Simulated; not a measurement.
Al started on a Si site in α-quartz SiO2, 72 atoms, charge −1

All numbers come from an electronic-structure code (PAW, plane waves, no spin–orbit coupling) at the single k point (¼, ¼, ¼) without its symmetry partners. The atoms were relaxed with PBEsol in a fixed cell; other functionals are single points on those atoms unless said otherwise. The valence top and gap of the host come from its small cell on a dense mesh, with the band extrema sought between the mesh points, lined up by the mean potential, PBEsol gap 5.72 eV, HSE06 gap 7.67 eV, r²SCAN gap 6.49 eV. The charge correction uses an assumed dielectric constant of 4.5.

Cell: a = 9.902 Å, b = 9.902 Å, c = 10.886 Å, α = 90.00°, β = 90.00°, γ = 120.00°.

Nearest atoms after relaxation, from the placed atom (for vacancies from the middle of the vacant sites): O at 1.74 Å, O at 1.74 Å, O at 1.74 Å, O at 1.74 Å, Si at 3.09 Å, Si at 3.09 Å, Si at 3.10 Å, Si at 3.10 Å.

Chemical potentials μ are those of reference phases of the elements at zero temperature by the same functional (the usual solids, diamond for C, grey Sn, and the molecules H2, N2, O2, F2, Cl2, Br2 and S8).

| functional | E(defect) − E(host) − Σ nμ + q·E_VBM (eV) | monopole (eV) | alignment (eV) | formation energy at E_F = VBM (eV) | moment (μB) | wall time, shared host |
| --- | --- | --- | --- | --- | --- | --- |
| PBEsol | 3.06 | 0.47 | 0.00 | 3.53 | 0 (no spin) | 14 s on NVIDIA H100 (relaxation) |
| HSE06 | 4.18 | 0.47 | 0.01 | 4.66 | 0 (no spin) | 34 s on NVIDIA H100 |
| r²SCAN | 3.17 | 0.47 | 0.01 | 3.65 | 0 (no spin) | 9.9 s on NVIDIA H100 |

HSE06 one-electron levels near the gap (the ten most localised at most), from the host's valence top, not corrected for the charge's images:

```csv
level (eV),spin,filling,atoms sharing it,element of the atom with most weight
-0.27,both,2.00,34.1,spread
-0.23,both,2.00,33.0,spread
-0.17,both,2.00,23.7,spread
-0.12,both,2.00,26.1,spread
-0.11,both,2.00,14.5,O
-0.09,both,2.00,20.0,O
0.06,both,2.00,11.3,O
0.35,both,2.00,6.8,O
0.37,both,2.00,7.5,O
0.57,both,2.00,6.0,O
```

r²SCAN one-electron levels near the gap (the ten most localised at most), from the host's valence top, not corrected for the charge's images:

```csv
level (eV),spin,filling,atoms sharing it,element of the atom with most weight
-0.26,both,2.00,33.9,spread
-0.22,both,2.00,32.7,spread
-0.16,both,2.00,22.7,spread
-0.11,both,2.00,27.3,spread
-0.10,both,2.00,13.5,O
-0.08,both,2.00,19.4,O
0.06,both,2.00,11.3,O
0.35,both,2.00,6.7,O
0.37,both,2.00,7.2,O
0.56,both,2.00,6.0,O
```

All elements are taken at their own reference at once; growth conditions shift these energies, within the limits that competing phases set.

One k point and a cell of this size can leave errors of several tenths of an eV in such numbers.
